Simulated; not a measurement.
Several occupations of a fcc lattice at one composition, 10 Ag, 10 Au. Sites, in fractions of the cell -6.229 4.152 2.076; 6.229 4.152 -2.076; -2.076 -4.152 -6.229 Å:

| cell | sites |
| --- | --- |
| all | Ag (0.20 0.40 0.60), Ag (0.30 0.10 0.40), Ag (0.60 0.20 0.80), Ag (0.90 0.30 0.20), Au (0.05 0.35 0.90), Au (0.10 0.70 0.80), Au (0.65 0.55 0.70), Au (0.95 0.65 0.10) |
| 1 | Ag (0.25 0.75 0.50), Ag (0.35 0.45 0.30), Ag (0.45 0.15 0.10), Ag (0.70 0.90 0.60), Ag (0.75 0.25 0.50), Ag (0.85 0.95 0.30), Au (0.00 0.00 0.00), Au (0.15 0.05 0.70), Au (0.40 0.80 0.20), Au (0.50 0.50 0.00), Au (0.55 0.85 0.90), Au (0.80 0.60 0.40) |
| 2 | Ag (0.00 0.00 0.00), Ag (0.40 0.80 0.20), Ag (0.50 0.50 0.00), Ag (0.55 0.85 0.90), Ag (0.70 0.90 0.60), Ag (0.80 0.60 0.40), Au (0.15 0.05 0.70), Au (0.25 0.75 0.50), Au (0.35 0.45 0.30), Au (0.45 0.15 0.10), Au (0.75 0.25 0.50), Au (0.85 0.95 0.30) |
| 3 | Ag (0.00 0.00 0.00), Ag (0.15 0.05 0.70), Ag (0.45 0.15 0.10), Ag (0.55 0.85 0.90), Ag (0.75 0.25 0.50), Ag (0.85 0.95 0.30), Au (0.25 0.75 0.50), Au (0.35 0.45 0.30), Au (0.40 0.80 0.20), Au (0.50 0.50 0.00), Au (0.70 0.90 0.60), Au (0.80 0.60 0.40) |

Each was relaxed without symmetry on coarser meshes and computed once more. Level of theory: DFT PBE, scalar-relativistic, plane waves, PAW.

Plane waves to 420 eV, a k mesh through Γ of 6×6×5 on the computed 20-atom cell and Gaussian smearing (0.10 eV); no spin polarisation.

Warren–Cowley parameters of the first shell of the sublattice with most elements (negative: unlike neighbours preferred):
| cell | Ag-Au |
| --- | --- |
| 1 | 0.00 |
| 2 | -0.23 |
| 3 | 0.07 |

Forces of up to 0.03 eV/Å remain on the final mesh.

Question: Which occupation is lowest in energy, and by how much?

Answer: Cell 2.
```
cell E − E(lowest) (meV/atom) V (Å³/atom)
   2                       0.0        17.84
   1                       9.8        17.88
   3                      12.0        17.87
```

The final mesh leaves forces up to 0.03 eV/Å and stresses up to 0.5 GPa: the relaxation ran on a coarser mesh, so the cell's shape, its bonds and its energy belong partly to that mesh.

Spin–orbit coupling is left out, which can shift energies with elements as heavy as these.

Cost: 6 runs of about 31 core-minutes in all (earlier runs that led there not counted), on Intel Xeon 6975P-C (Granite Rapids) (shared hosts).